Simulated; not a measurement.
## LaZrN₂: computed properties

Theory: DFT PBE, scalar-relativistic, plane waves, PAW.

Cutoff 420 eV; k points 18×18×8 on the computed 4-atom cell (Γ-centred); Gaussian smearing, width 0.10 eV; no spin polarisation.

The structure is relaxed at this level of theory with its symmetry kept, and needn't be the ground state of this composition.

Space group P-3m1 (No. 164), trigonal, a = 3.344 Å, c = 6.203 Å. La has 6 N at 2.68 Å, 2 Zr at 3.10 Å and 6 La at 3.34 Å; Zr is surrounded by 6 N at 2.30 Å and 2 La at 3.10 Å; N has 3 Zr at 2.30 Å and 3 La at 2.68 Å.

| Item | Value |
| --- | --- |
| Volume per atom | 15.02 Å³ |
| Formation energy from the elements' standard states (uncorrected) | -1.211 eV/atom |
| Kohn–Sham band gap | none (metal) |
| Density of states at the Fermi level | 1.3 states/eV per cell |
| Orbital (Löwdin) character within 0.5 eV of the Fermi level | La 5d 60 %, Zr 4d 17 %, N 2p 11 %, La 4f 7 % |
| Bader charge by site (e) | La (1 in the cell) 1.32, Zr (1 in the cell) 2.14, N (2 in the cell) -1.73 |

Spin-orbit coupling is left out, which matters for the bands of heavy elements.

Another cell of LaZrN2 relaxed alike, in P4mm, lies 85 meV/atom lower, so this cell isn't the stable form at this level.

The cell was found from a structure generator's guess, not taken from experiment. Löwdin shares on free-atom orbitals overweight diffuse shells.

Wall time of the runs with 4 atoms in the input, where recorded: PBE single point, 82 s; PBE cell relaxation (2 runs), 2 to 2.7 min each. They ran on one thread of Intel Xeon at 2.7 GHz. Launch command: `dft run input.yaml --threads 1 --pin off --max-ram 2560MiB --backend cpu --events-out ev --progress --plain --runs-dir out`. The times give a sense of scale, and aren't a controlled comparison. The hosts were shared, and the program was a development build.
